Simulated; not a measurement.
How the functional changes LaZn (CsCl-type start)

The compound was started in one structure type and brought to zero pressure at each level (plane-wave PAW code unnamed, Gaussian smearing of 0.05 eV, scalar-relativistic unless SOC, spin–orbit coupling, is named).

Whether the compound forms in this structure isn't claimed.

The cell at PBEsol (neighbours within 15 % of each site's shortest distance, so a longer bond may be listed from one end only): It takes space group Pm-3m (No. 221, cubic). Conventional cell: a = 3.693 Å, b = 3.693 Å, c = 3.693 Å, α = 90.00°, β = 90.00°, γ = 90.00°. La (site symmetry m-3m) is surrounded by 8 Zn at 3.20 Å. Zn (site symmetry m-3m) is surrounded by 8 La at 3.20 Å.

| level | cutoff (eV) | k-mesh | final group | a (Å) | V (Å³/atom) | gap (eV) | B0 (GPa) | E_f (eV/atom) |
| --- | --- | --- | --- | --- | --- | --- | --- | --- |
| PBEsol | 420 | 8×8×8 | Pm-3m | 3.693 | 25.17 | metal | 53 | -0.27 |

Q: Predict the results of r²SCAN (500 eV, 10×10×10 mesh).

A: final group Pm-3m, a (Å) 3.754, V (Å³/atom) 26.45, gap (eV) metal, B0 (GPa) 50, E_f (eV/atom) -0.32.

Volumes against PBEsol: r²SCAN +5.1 %. The formation energy spans 0.05 eV/atom over the functionals (r²SCAN lowest, PBEsol highest); the spread holds the functional's effect on the elements as well as on the compound.

The heavy elements are treated without spin–orbit coupling. The PAW datasets were made for PBE. E_f is the formation energy from the elements run alike, at 0 K, without zero-point energy; it is good to about 0.01 eV/atom as a calculation.

All runs used the PAW datasets of the set soft_2.

Wall times with 2 atoms in the input, where recorded: PBEsol single point (5 runs), 1.3 to 4.6 s each on 4 threads (processor not recorded); r2SCAN single point (6 runs), 7.7 to 29 s each on 2 threads of Arm Neoverse N1. Launch command of the longest: `dft run input.yaml --threads 2 --pin off --max-ram 2662MiB --backend cpu --events-out ev --progress --plain --runs-dir out`. This isn't a like-for-like benchmark. Some hosts were shared with other jobs. The program was a development build.
